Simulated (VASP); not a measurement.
# InP, Bader charges: which settings are enough?

InP, F-43m (no. 216), 2 atoms in the cell. LDA, Bader analysis of the density; PAW potentials In_d, P (LDA set). VASP 6.6.1.

Wanted: Bader charges within 0.02 e; Bader volumes within 2 %.

Bader charges: positive where electrons are lost; found after the run by Yu and Trinkle's weights, with regions from AECCAR0 + AECCAR2 (from CHGCAR where LAECHG is off, as in the naive input) and electrons from CHGCAR.

POSCAR:
```
InP
1.0
    0.0000000000      2.9305000000      2.9305000000
    2.9305000000      0.0000000000      2.9305000000
    2.9305000000      2.9305000000      0.0000000000
In P
1 1
Direct
    0.0000000000      0.0000000000      0.0000000000
    0.7500000000      0.7500000000      0.7500000000
```

The series start from Fine FFT grid: 64 × 64 × 64; Cutoff ENCUT (eV): 500; k mesh: 6 × 6 × 6; PREC: Accurate. Each series keeps the choices made before it, and each single choice may use up half of a tolerance.

## Fine FFT grid

| Fine FFT grid | Bader charges, largest deviation (e) | Bader volumes, largest deviation against the largest value | SCF iterations | Time (s) |
|---|---|---|---|---|
| 36 × 36 × 36 | 0.024 | 0.73 % | 13 | 4.9 |
| 48 × 48 × 48 | 0.014 | 0.47 % | 13 | 7.0 |
| 64 × 64 × 64 | 0.008 | 0.28 % | 13 | 6.5 |
| 96 × 96 × 96 | 0.003 | 0.1 % | 13 | 13 |
| 140 × 140 × 140 (reference) | 0.000 | 0 % | 13 | 25 |

Chosen: 64 × 64 × 64, the loosest value from which every tighter one stays within half of the tolerance.

## Cutoff ENCUT (eV)

| Cutoff ENCUT (eV) | Bader charges, largest deviation (e) | Bader volumes, largest deviation against the largest value | SCF iterations | Time (s) |
|---|---|---|---|---|
| 300 | 0.008 | 0.011 % | 13 | 3.7 |
| 400 | 0.001 | 0.043 % | 13 | 6.5 |
| 500 | 0.000 | 0.0072 % | 13 | 6.5 |
| 700 (reference) | 0.000 | 0 % | 13 | 10 |

Chosen: 300.

## k mesh

| k mesh | Bader charges, largest deviation (e) | Bader volumes, largest deviation against the largest value | SCF iterations | Time (s) |
|---|---|---|---|---|
| 3 × 3 × 3 | 0.071 | 1.5 % | 13 | 3.2 |
| 5 × 5 × 5 | 0.012 | 0.28 % | 13 | 4.2 |
| 6 × 6 × 6 | 0.006 | 0.13 % | 13 | 3.7 |
| 8 × 8 × 8 | 0.001 | 0.032 % | 13 | 5.9 |
| 11 × 11 × 11 (reference) | 0.000 | 0 % | 13 | 7.6 |

Chosen: 6 × 6 × 6.

## PREC

| PREC | Bader charges, largest deviation (e) | Bader volumes, largest deviation against the largest value | SCF iterations | Time (s) |
|---|---|---|---|---|
| Accurate | 0.000 | 0 % | 13 | 3.7 |
| Normal | 0.000 | 0 % | 13 | 4.3 |

Chosen: Accurate; no other choice that stays within half of the tolerance saves 30 % of the time.

## All choices together

| Input | Bader charges, largest deviation (e) | Bader volumes, largest deviation against the largest value | Time (s) |
|---|---|---|---|
| pseudo valence density as the reference, default grid (naive) | 0.026 | 0.43 % | 3.0 |
| chosen settings | 0.010 | 0.14 % | 3.7 |
| reference settings throughout | 0.000 | 0 % | 50 |

The tolerance is met.

Values of the reference run: Bader charges: 0.7699, -0.7699 e; Bader volumes: 22.44, 27.89 Å³.

## The input

INCAR:
```
SYSTEM = InP
PREC = Accurate
ENCUT = 300
EDIFF = 1E-6
ISMEAR = 0
SIGMA = 0.02
LASPH = .True.
LREAL = .False.
ALGO = Normal
NELM = 120
LWAVE = .False.
LCHARG = .True.
NBANDS = 16
KPAR = 2
GGA = CA
LAECHG = .True.
LORBIT = 11
NGXF = 64
NGYF = 64
NGZF = 64
```

KPOINTS:
```
Automatic mesh
0
Gamma
  6 6 6
  0 0 0
```

Commands:
```
cat potpaw_LDA.64/In_d/POTCAR potpaw_LDA.64/P/POTCAR > POTCAR
mpirun -np 2 vasp_std > vasp.out
# then, outside VASP: Bader regions from AECCAR0 + AECCAR2, electrons from CHGCAR
```

Limits: the charges usually drift with the spacing of the fine grid, so the finest grid run can still be off by some thousandths to hundredths of an electron.

The chosen input took VASP 6.6.1 3.7 s on 2 cores (Intel Xeon Platinum 8488C (Sapphire Rapids)), a shared host.

## An input that fails: density file switched off

It ends without the result that was asked for.

Changes against the starting input:
```
- LCHARG = True
+ LCHARG = False
```
